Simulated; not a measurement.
YN (wurtzite): G0W0 against its settings

Wurtzite YN (no longer in that coordination), relaxed with r2SCAN; one-shot G0W0 without spin-orbit coupling. (Calculated; spin-unpolarised; the phase may be known or hypothetical.) The cell started from the wurtzite prototype, but the relaxation took it to the higher symmetry P6_3/mmc (No. 194), so the name no longer describes it.

Space group P6_3/mmc (No. 194). a = 4.019 Å, b = 4.019 Å, c = 4.904 Å, α = 90.00°, β = 90.00°, γ = 120.00°

| atom | site | symmetry | x | y | z |
| --- | --- | --- | --- | --- | --- |
| Y | 2d | -6m2 | 0.3333 | 0.6667 | 0.7500 |
| N | 2c | -6m2 | 0.3333 | 0.6667 | 0.2500 |

Gaps are read over the mesh points alone. G0W0 here is at a finite number of bands, screening cutoff and k mesh, not at the basis limit.
```tsv
start	potentials	frequency model	mesh	empty bands	screening cutoff (eV)	Kohn-Sham gap (eV)	G0W0 gap (eV)	rough cost
PBE	PAW	contour deformation	6×6×4	111	80	0.72	1.18	2.8 core-minutes
PBE	PAW	contour deformation	6×6×4	258	140	0.72	1.37	17 core-minutes
HSE06	PAW	contour deformation	6×6×4	258	140	1.69	1.85	23 core-minutes
LDA	PAW	contour deformation	6×6×4	258	140	0.62	1.42	18 core-minutes
```

Over the mesh points the PBE gap of 0.72 eV becomes a quasiparticle gap of 1.37 eV (Γ to K), a change of +0.65 eV. Renormalisation factors Z lie between 0.69 and 0.79.

Raising bands and cutoff together moves the gap by +0.19 eV (80 to 140 eV); the last step is still large, so the basis limit isn't reached. Starting from HSE06 (1.69 eV against PBE's 0.72 eV) gives 1.85 eV, +0.48 eV from G0W0@PBE at the same screening cutoff. Starting from LDA (0.62 eV against PBE's 0.72 eV) gives 1.42 eV, +0.05 eV from G0W0@PBE at the same screening cutoff.

Hardware used for the timed runs behind this: 2 threads of Arm Neoverse V1. The hosts were shared with other jobs. The program was a development build.
